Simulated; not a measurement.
An input (plane waves, PAW) for NaFeO2-type KGdSe2 that has something wrong with it:

```yaml
crystal:
  lattice:
    - [2.131374525787, 1.230549656207, 7.6848328922]
    - [-2.131374525787, 1.230549656207, 7.6848328922]
    - [0.0, -2.461099312415, 7.6848328922]
  atoms:
    - { symbol: K, position: [0.5, 0.5, 0.5] }
    - { symbol: Gd, position: [0.0, 0.0, 0.0], spin: 7.0 }
    - { symbol: Se, position: [0.2643038871, 0.2643038871, 0.2643038871] }
    - { symbol: Se, position: [0.7356961129, 0.7356961129, 0.7356961129] }
basis:
  ecutwfc: 420
  ecutrho_ratio: 4
kpoints:
  mp_grid: { grid: [1, 1, 1] }
hamiltonian:
  xc: pbe
  hubbard: { sites: [{ species: Gd, l: f, u_eff: 6.0 }] }
scf:
  occupations: { method: gaussian, width: 0.05 }
  max_iter: 75
output:
  forces: true
  stress: true
magnetization:
  spin_polarized: true
```

Launched as:
```sh
dft run input.yaml --threads 2 --pin off --max-ram 2662MiB --backend cpu --events-out ev --progress --plain --runs-dir out
```

What the program printed:

```
SCF iter   1: F=—  HF=-21811.064266 eV  |F-HF|=—  |Δ(HF+E_count)|=         —  Δρ=3.52e-2 (↑3.52e-2 ↓2.65e-2)  dr2=7.29e0  dr2_m=1.75e-1  M=7.000 μB ∫|m|=7.020 μB  β_m=0.30  ethr=3.10e-3  ⟨swp⟩=11.0  Hψ=310  notcnv=0
Mixer restart at iter 1: flushing history
SCF iter   2: F=—  HF=-21809.864167 eV  |F-HF|=—  |Δ(HF+E_count)|=    1.20e0  Δρ=2.14e-2 (↑2.14e-2 ↓1.90e-2)  dr2=2.01e0  dr2_m=1.20e-1  M=7.000 μB ∫|m|=7.019 μB  β_m=0.45  ethr=3.10e-3  ⟨swp⟩=3.0  Hψ=160  notcnv=0  defer=6
SCF iter   3: F=—  HF=-21809.580786 eV  |F-HF|=—  |Δ(HF+E_count)|=   2.83e-1  Δρ=1.04e-2 (↑9.57e-3 ↓1.04e-2)  dr2=3.29e-1  dr2_m=4.23e-2  M=7.000 μB ∫|m|=7.018 μB  β_m=0.62  ethr=3.10e-3  ⟨swp⟩=3.0  Hψ=132  notcnv=0  defer=6
SCF iter   4: F=—  HF=-21809.793053 eV  |F-HF|=—  |Δ(HF+E_count)|=   2.12e-1  Δρ=5.22e-3 (↑2.34e-3 ↓5.22e-3)  dr2=8.18e-2  dr2_m=3.57e-3  M=7.000 μB ∫|m|=7.017 μB  β_m=0.72  ethr=5.57e-4  ⟨swp⟩=2.5  Hψ=151  notcnv=0  defer=6
SCF iter   5: F=—  HF=-21809.852696 eV  |F-HF|=—  |Δ(HF+E_count)|=   5.96e-2  Δρ=1.44e-3 (↑7.30e-4 ↓1.44e-3)  dr2=6.30e-3  dr2_m=4.27e-4  M=7.000 μB ∫|m|=7.022 μB  β_m=0.83  ethr=1.39e-4  ⟨swp⟩=3.0  Hψ=147  notcnv=0  defer=6
SCF iter   6: F=—  HF=-21809.855813 eV  |F-HF|=—  |Δ(HF+E_count)|=   3.12e-3  Δρ=2.82e-4 (↑2.82e-4 ↓2.23e-4)  dr2=2.94e-4  dr2_m=7.51e-6  M=7.000 μB ∫|m|=7.028 μB  β_m=0.78  ethr=1.07e-5  ⟨swp⟩=2.0  Hψ=162  notcnv=0  defer=6
SCF iter   7: F=—  HF=-21809.855856 eV  |F-HF|=—  |Δ(HF+E_count)|=   4.30e-5  Δρ=1.21e-4 (↑1.21e-4 ↓1.11e-4)  dr2=6.50e-5  dr2_m=1.34e-6  M=7.000 μB ∫|m|=7.028 μB  β_m=0.88  ethr=4.99e-7  ⟨swp⟩=2.0  Hψ=139  notcnv=0  defer=6
SCF iter   8: F=—  HF=-21809.855933 eV  |F-HF|=—  |Δ(HF+E_count)|=   7.72e-5  Δρ=3.67e-5 (↑3.25e-5 ↓3.67e-5)  dr2=9.57e-6  dr2_m=9.02e-8  M=7.000 μB ∫|m|=7.028 μB  β_m=0.93  ethr=1.10e-7  ⟨swp⟩=2.0  Hψ=139  notcnv=0  defer=6
SCF iter   9: F=—  HF=-21809.855948 eV  |F-HF|=—  |Δ(HF+E_count)|=   1.46e-5  Δρ=1.04e-5 (↑8.72e-6 ↓1.04e-5)  dr2=7.27e-7  dr2_m=2.19e-8  M=7.000 μB ∫|m|=7.028 μB  β_m=0.97  ethr=1.62e-8  ⟨swp⟩=2.0  Hψ=138  notcnv=0  defer=6
SCF iter  10: F=—  HF=-21809.855949 eV  |F-HF|=—  |Δ(HF+E_count)|=   1.47e-6  Δρ=4.86e-6 (↑4.86e-6 ↓3.85e-6)  dr2=1.45e-7  dr2_m=7.31e-10  M=7.000 μB ∫|m|=7.028 μB  β_m=0.92  ethr=1.23e-9  ⟨swp⟩=2.0  Hψ=119  notcnv=0  defer=6
SCF iter  11: F=-21809.855949 eV  HF=-21809.855949 eV  |F-HF|=8.70e-9  |Δ(HF+E_count)|=   1.06e-7  Δρ=9.75e-7 (↑9.75e-7 ↓8.87e-7)  dr2=7.87e-9  dr2_m=1.04e-10  M=7.000 μB ∫|m|=7.028 μB  ethr=1.69e-10  ⟨swp⟩=3.0  Hψ=276  notcnv=0
```

```
SCF 1 converged in 11 iterations: F = -21809.855949 eV  dr2 = 7.87e-9
SCF converged after 11 iterations
Magnetization: 7.0000 μB (33.0000 up, 26.0000 down)
Absolute magnetization: 7.0286 μB (∫|ρ↑−ρ↓|, with the PAW one-centre terms)
Per-site moments (μB) at R_I (Å): [(-0.00228, 1.37579), (6.95117, 1.20896), (0.00346, 1.20896), (0.00346, 1.20896)]
Free energy (F): -21809.855949 eV
E sigma→0 (E₀):  -21809.855949 eV
Fermi energy:    8.704817 eV
--- Forces (eV/Å), atoms counted from 1 ---
  atom   1  K      0.00000000     0.00000000     0.00000000
  atom   2  Gd     0.00000000     0.00000000     0.00000000
  atom   3  Se     0.00000000     0.00000000     2.27087754
  atom   4  Se     0.00000000     0.00000000    -2.27087754
--- Stress (GPa, compression-positive) ---
       13.870346       0.000000       0.000000
        0.000000      13.870346       0.000000
        0.000000       0.000000      -5.534662
  P = ⅓ Tr σ = 7.4020 GPa (74.020 kbar)
```

Question: What is wrong with it?

Answer: One k-point for a small cell. Against the sound input: kpoints.mp_grid.grid: [6, 6, 6] → [1, 1, 1] (the cap on iterations is only a precaution).

The run converged all the same; its pressure of 7 GPa shows the fault against the sound run's. Its energy lies 1298 meV/atom from the sound one. Run time: 2.3 s on 2 threads of Arm Neoverse V2 (shared host), peak memory 0.38 GiB. The run before the change (PBE+U (U_eff = 6 eV on Gd 4f), 420 eV, 6×6×6 mesh) gave:

| run | P (GPa) | gap on the mesh (eV) | cell moment (μB) | largest force component (eV/Å) |
| --- | --- | --- | --- | --- |
| sound | 0.0 | 1.67 | 7.00 | 0.000 |
| spoiled | 7.4 | 2.50 | 7.00 | 2.271 |

The two runs also differ in their start: the sound one had the moments 0.00, 7.71, 0.00, 0.00 μB typed, and went on from the state of an earlier run.

The structure was built from a prototype; whether the compound forms in it isn't claimed.

Of that run: The run wasn't fully tested for a lower electronic state.
